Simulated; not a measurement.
An input (plane waves, PAW) for ThIr2 in the MgCu2-type structure that has something wrong with it:

```yaml
crystal:
  lattice:
    - [0.0, 3.8538334068, 3.8538334068]
    - [3.8538334068, 0.0, 3.8538334068]
    - [3.8538334068, 3.8538334068, 0.0]
  atoms:
    - { symbol: Th, position: [0.75, 0.75, 0.75] }
    - { symbol: Th, position: [0.5, 0.5, 0.5] }
    - { symbol: Ir, position: [0.125, 0.125, 0.125] }
    - { symbol: Ir, position: [0.625, 0.125, 0.125] }
    - { symbol: Ir, position: [0.125, 0.625, 0.125] }
    - { symbol: Ir, position: [0.125, 0.125, 0.625] }
basis:
  ecutwfc: "40 Ry/bohr"
  ecutrho_ratio: 4
kpoints:
  mp_grid: { grid: [8, 8, 8] }
hamiltonian:
  xc: pbe
scf:
  occupations: { method: gaussian, width: 0.05 }
  max_iter: 60
output:
  forces: true
  stress: true
```

Launched as:
```sh
dft run input.yaml --threads 4 --pin off --max-ram 8192MiB --backend cpu --events-out ev --progress --plain --runs-dir out
```

Q: What is wrong with it?

A: A cutoff in the wrong unit. Against the sound input: basis.ecutwfc: 420 → "40 Ry/bohr" (the cap on iterations is only a precaution).

What the program printed:

```
Error: YAML parse error: error: line 14 column 12: unknown unit factor `Ry/bohr`
  --> <input>:14:12
   |
```

The input was refused before any iteration. It ran for 0.02 s on 4 threads of Arm Neoverse V1, with other jobs on the host, peak memory 0.021 GiB. The run before the change (PBE, 420 eV, 8×8×8 mesh) gave:

```tsv
run	P (GPa)	gap on the mesh (eV)	cell moment (μB)	largest force component (eV/Å)
sound	0.0	metal	–	0.000
```

The start was a prototype's sites filled with these elements; the Crystallography Open Database holds the compound in this structure.
